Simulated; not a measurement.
Computed properties of Cd2TeO (ordering on wurtzite)

All numbers come from a plane-wave code. The cell comes from a prototype generator: it can be a known phase or a hypothetical one. No magnetic order is allowed.

Structure: Cd2TeO as one 4-atom ordering (P3m1) on the wurtzite lattice, at its r2SCAN minimum. The symmetry is P3m1 (No. 156, trigonal); a = 4.036 Å, c = 6.931 Å in the conventional setting, 24.45 Å³ an atom. O is surrounded by 4 Cd at 2.15–2.37 Å; Te is surrounded by 4 Cd at 2.75–2.86 Å; Cd is surrounded by 1 O at 2.15 Å and 3 Te at 2.75 Å; Cd is surrounded by 3 O at 2.37 Å and 1 Te at 2.86 Å.

```
O Te Cd
1.0
     4.03627    0.00000    0.00000
    -2.01814    3.49552    0.00000
     0.00000    0.00000    6.93096
O Te Cd
1 1 2
Cartesian
  2.0181 1.1652 0.0327
  0.0000 2.3303 3.3406
  2.0181 1.1652 4.8089
  0.0000 2.3303 0.4815
```

Relaxed lattice by functional, symmetry kept:

| functional | k mesh | a (Å) | c (Å) | volume (Å³/atom) |
| --- | --- | --- | --- | --- |
| PBE | 12×12×4 | 4.075 | 7.037 | 25.29 |
| r2SCAN | 6×6×4 | 4.036 | 6.931 | 24.45 |

On this one geometry the levels give:
```csv
level,k mesh,gap (eV),kind,edges,least direct gap (eV),rough cost
PBE,12×12×4,none (overlap 0.46),–,–,–,30 core-seconds
PBE+SOC,12×12×4,none (overlap 0.60),–,–,–,2.7 core-minutes
r2SCAN,12×12×4,none (overlap 0.41),–,–,–,50 core-seconds
```
All runs use a smearing of 0.02 eV.
Wave cutoffs: 420 eV, 500 eV (r2SCAN).
Points off the special ones are mesh points or PBE's searched band edges, reused at the other levels.
Costs come from shared machines and give only the order; PBE's includes the band path.

With r2SCAN the bands overlap by 0.41 eV (counted from 1, band 31 peaks at Γ and band 32 bottoms out at Γ–M (0.40 of the way from Γ)): no gap. With PBE+SOC the bands overlap by 0.60 eV (counted from 1, band 62 peaks at A and band 63 bottoms out at Γ–M (0.40 of the way from Γ)): no gap.

No level opens a gap, but no hybrid is among them, and semilocal functionals can close a real gap.

Only the levels marked +SOC include spin-orbit coupling.

Overlapping bands make a metal at that level, for which these meshes are coarse; small forces, stresses and energy differences are uncertain.
